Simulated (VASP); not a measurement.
# Results of a VASP single-point calculation on AlAs (strained zincblende)

POSCAR

```
Al As
 1.0000000000000000
     0.0000000000000000    2.8957031303999998    2.7837825990999998
     2.8957031303999998    0.0000000000000000    2.7837825990999998
     2.8957031303999998    2.8957031303999998    0.0000000000000000
 Al  As
   1   1
Cartesian
  0.0000000000000000  0.0000000000000000  0.0000000000000000
  1.4478515651999999  1.4478515651999999  1.3918912995499999
```

The gap between bands v and c is 1.25 eV. The least direct gap is 1.70 eV.

Band v is the last that the valence electrons fill when counted band by band, and c is the next. Levels in eV from the top of v:

```
point    v−1      v     c   c+1
    Γ  -0.18   0.00  1.70  4.08
    X  -2.40  -2.40  1.25  1.93
    K  -3.42  -1.78  2.23  4.94
    L  -1.07  -0.78  1.88  4.39
    W  -3.17  -2.84  4.06  5.16
```

Question: Which of these levels of theory gave these results?
A. PBEsol
B. r²SCAN
C. LDA
D. PBE
E. PBE0
F. HSE06
G. PBE with spin–orbit coupling

Answer: D.

The INCAR was:

```
LREAL = .FALSE.
ISMEAR = -1
EDIFF = 1E-7
ISIF = 2
NELM = 120
LASPH = .TRUE.
SIGMA = 0.02
NSW = 0
IBRION = -1
PREC = Accurate
LCHARG = .FALSE.
ENCUT = 520
GGA = PE
LWAVE = .FALSE.
NBANDS = 11
```

Time and hardware: the PBE single point behind this (2 atoms in its input) took 34 s of wall time on one MPI rank of Intel Xeon Platinum 8488C. Launch command: `mpirun -np 1 vasp_std`. The host was shared, so the time is rough.
